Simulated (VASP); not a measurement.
# MgS: convergence, GW0 in imaginary time, energies updated in G on PBE

MgS, Fm-3m (no. 225), 2 atoms in the cell. PBE, GW; PAW potentials S_GW, Mg_GW (PBE set). VASP 6.6.1.

Wanted: quasiparticle gap at the zone centre within 0.1 eV; correction of the gap between the band edges on the mesh within 0.1 eV.

GW scheme: evGW0 low-scaling; Iterations: 4; Orbital cutoff (eV): 300.

Correction of the gap between the band edges on the mesh: the quasiparticle gap less the starting one, each between the band edges on the mesh, wherever they lie.

POSCAR:
```
MgS
1.0
    0.0000000000      2.6016500000      2.6016500000
    2.6016500000      0.0000000000      2.6016500000
    2.6016500000      2.6016500000      0.0000000000
S Mg
1 1
Direct
    0.5000000000      0.5000000000      0.5000000000
    0.0000000000      0.0000000000      0.0000000000
```

The series start from Grid for exchange (PRECFOCK): Normal; Frequency points: 12; Response cutoff (eV): 130; Band count (at most all that the basis holds): filled + 1.5 x plane waves under ENCUTGW; k mesh: 2 2 2; Groups of time points: set by MAXMEM. Each series keeps the choices made before it, and each single choice may use up half of a tolerance. Times cover all steps of a run.

## Grid for exchange (PRECFOCK)

| Grid for exchange (PRECFOCK) | Quasiparticle gap at the zone centre (eV) | Correction of the gap between the band edges on the mesh (eV) | Time (s) |
|---|---|---|---|
| Normal | 5.15 | 1.53 | 196 |
| Fast | 5.15 | 1.53 | 58 |
| Low | 5.15 | 1.53 | 62 |

Chosen: Fast, the fastest of those that stay within half of the tolerance.

## Frequency points

| Frequency points | Quasiparticle gap at the zone centre (eV) | Correction of the gap between the band edges on the mesh (eV) | Time (s) |
|---|---|---|---|
| 4 | 5.00 | 1.50 | 33 |
| 6 | 5.20 | 1.41 | 41 |
| 8 | 5.07 | 1.48 | 48 |
| 12 | 5.15 | 1.53 | 58 |
| 16 | 5.17 | 1.54 | 76 |
| 20 (reference) | 5.17 | 1.55 | 116 |

Chosen: 12, the loosest value from which every tighter one stays within half of the tolerance.

## Response cutoff (eV)

| Response cutoff (eV) | Quasiparticle gap at the zone centre (eV) | Correction of the gap between the band edges on the mesh (eV) | Time (s) |
|---|---|---|---|
| 50 | 4.75 | 1.08 | 73 |
| 100 | 5.09 | 1.42 | 66 |
| 130 | 5.15 | 1.53 | 58 |
| 150 | 5.18 | 1.57 | 76 |
| 200 (reference) | 5.23 | 1.66 | 91 |

Chosen: 200; the next looser run is off by more than half of the tolerance, so convergence isn't shown beyond this value.

## Band count (at most all that the basis holds)

| Band count (at most all that the basis holds) | Quasiparticle gap at the zone centre (eV) | Correction of the gap between the band edges on the mesh (eV) | Time (s) |
|---|---|---|---|
| filled + 0.15 x plane waves under ENCUTGW | 4.99 | 1.36 | 67 |
| filled + 0.4 x plane waves under ENCUTGW | 5.13 | 1.53 | 70 |
| filled + 0.8 x plane waves under ENCUTGW | 5.20 | 1.62 | 63 |
| filled + 1.5 x plane waves under ENCUTGW | 5.23 | 1.66 | 91 |
| filled + 2.0 x plane waves under ENCUTGW (reference) | 5.24 | 1.67 | 95 |

Chosen: filled + 0.8 x plane waves under ENCUTGW.

## k mesh

| k mesh | Quasiparticle gap at the zone centre (eV) | Correction of the gap between the band edges on the mesh (eV) | Time (s) |
|---|---|---|---|
| 2 2 2 | 5.20 | 1.62 | 63 |
| 3 3 3 | 5.41 | 1.74 | 210 |
| 4 4 4 (reference) | 5.46 | 1.82 | 555 |

Chosen: 4 4 4; the next looser run is off by more than half of the tolerance, so convergence isn't shown beyond this value.

## Groups of time points

| Groups of time points | Quasiparticle gap at the zone centre (eV) | Correction of the gap between the band edges on the mesh (eV) | Time (s) |
|---|---|---|---|
| set by MAXMEM | 5.46 | 1.82 | 555 |
| 2 | 5.46 | 1.82 | 598 |
| 4 | 5.46 | 1.82 | 524 |

Chosen: set by MAXMEM; no other choice that stays within half of the tolerance saves 30 % of the time.

Also changed on the way: bands in all (NBANDS): 184.

A joint check of all choices isn't shown.

## The input

INCAR.step1:
```
  PREC = Accurate
  ENCUT = 300
  ISMEAR = 0
  SIGMA = 0.05
  LASPH = True
  LREAL = False
  GGA = PE
  ALGO = Normal
  EDIFF = 1E-8
  NELM = 150
  LWAVE = True
  LCHARG = False
```

INCAR.step2, as INCAR.step1 but for:
```
- ALGO = Normal
- NELM = 150
+ ALGO = Exact
+ NELM = 1
+ ISTART = 1
+ NBANDS = 184
+ LOPTICS = True
```

INCAR.step3:
```
  PREC = Accurate
  ENCUT = 300
  ISMEAR = 0
  SIGMA = 0.05
  LASPH = True
  LREAL = False
  GGA = PE
  ALGO = EVGW0R
  NBANDS = 184
  NBANDSGW = 8
  ENCUTGW = 200
  NOMEGA = 12
  PRECFOCK = Fast
  ISTART = 1
  LWAVE = False
  LCHARG = False
  NELMGW = 4
  MAXMEM = 1800
  LFOCKSTD = True
```

KPOINTS:
```
Automatic mesh
0
Gamma
  4 4 4
  0 0 0
```

Commands (each step's output is kept before the next begins):
```
cat potpaw_PBE.64/S_GW/POTCAR potpaw_PBE.64/Mg_GW/POTCAR > POTCAR
cp INCAR.step1 INCAR
mpirun -np 4 vasp_std > vasp.out
cp INCAR.step2 INCAR
mpirun -np 4 vasp_std > vasp.out
cp INCAR.step3 INCAR
mpirun -np 4 vasp_std > vasp.out
```

The chosen input took VASP 6.6.1 555 s on 4 cores (Intel Xeon Platinum 8259CL @ 2.50GHz (Skylake/Cascade Lake)), a shared host.
